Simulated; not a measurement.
## Hg vacancy in LaHg, calculated

All numbers are calculated (PBE, no spin polarisation, no spin-orbit coupling; PAW set soft_2, 420 eV, k-mesh 3×3×3), not measured.

The relaxed host crystal (no gap at this level of theory):

```
La Hg
1.0
     3.91751    0.00000    0.00000
     0.00000    3.91751    0.00000
     0.00000    0.00000    3.91751
La Hg
1 1
Direct
  0.00000 0.00000 0.00000
  0.50000 0.50000 0.50000
```

Supercell of 32 atoms, rows of the matrix [[-2,2,0],[0,2,-2],[-2,0,-2]] times the cell vectors; Hg vacancy at (0.500, 0.500, 0.500) in fractions of the cell above. Atoms are relaxed at the host's cell.

Task: How does the lattice relax around the defect?

Result: Distances from the empty Hg site (Å), by shell of the perfect crystal:

| shell | perfect crystal | relaxed, charge 0 |
| --- | --- | --- |
| 8 La | 3.39 | 3.35 |
| 6 Hg | 3.92 | 3.89 |

```csv
charge,gap of the cell on the mesh (eV)
0,0.00
```

Formation energy of the neutral defect: 1.56 eV, taking atoms from and to the elements' standard states (no corrections for gases), so it belongs to those chemical potentials alone.

Relaxed cell at charge 0:

```
LaHg V_Hg charge 0
1.0
    -7.8350    7.8350    0.0000
     0.0000    7.8350   -7.8350
    -7.8350    0.0000   -7.8350
La Hg
16 15
Direct
  0.7514 0.2514 0.7458
  0.7515 0.7495 0.7495
  0.2495 0.2515 0.7495
  0.5005 0.0005 0.4985
  0.2495 0.7495 0.7495
  0.5042 0.4986 0.4986
  0.7514 0.2514 0.2514
  0.7514 0.7458 0.2514
  0.9986 0.0042 0.4986
  0.9986 0.4986 0.4986
  0.2458 0.2514 0.2514
  0.5005 0.0005 0.0005
  0.2495 0.7495 0.2515
  0.5005 0.4985 0.0005
  0.9985 0.0005 0.0005
  0.9986 0.4986 0.0042
  0.8750 0.8750 0.3750
  0.3750 0.3750 0.3750
  0.6250 0.1250 0.1250
  0.3750 0.8750 0.3750
  0.6268 0.6232 0.1268
  0.8750 0.3750 0.8750
  0.8750 0.8750 0.8750
  0.1232 0.1268 0.1268
  0.1232 0.6232 0.1268
  0.3750 0.3750 0.8750
  0.6268 0.1268 0.6232
  0.3750 0.8750 0.8750
  0.6268 0.6232 0.6232
  0.1232 0.1268 0.6232
  0.1250 0.6250 0.6250
```

Caveats: small supercell, so energies and levels can be off by tenths of an eV; the atoms kept the symmetry of the start, so a distorted state could lie lower.

Wall time of the runs, where recorded: PBE cell relaxation (2 atoms), 2.4 s; PBE single point (32 atoms), 14 s; PBE relaxation (31 atoms), 35 s. They ran on 8 threads of Arm Neoverse V2. Launch command: `dft run input.yaml --threads 8 --pin off --max-ram 14336MiB --backend cpu --events-out ev --progress --plain --runs-dir out`. The times give a sense of scale, and aren't a controlled comparison. The machines were shared, so the times are rough. The program was a development build.
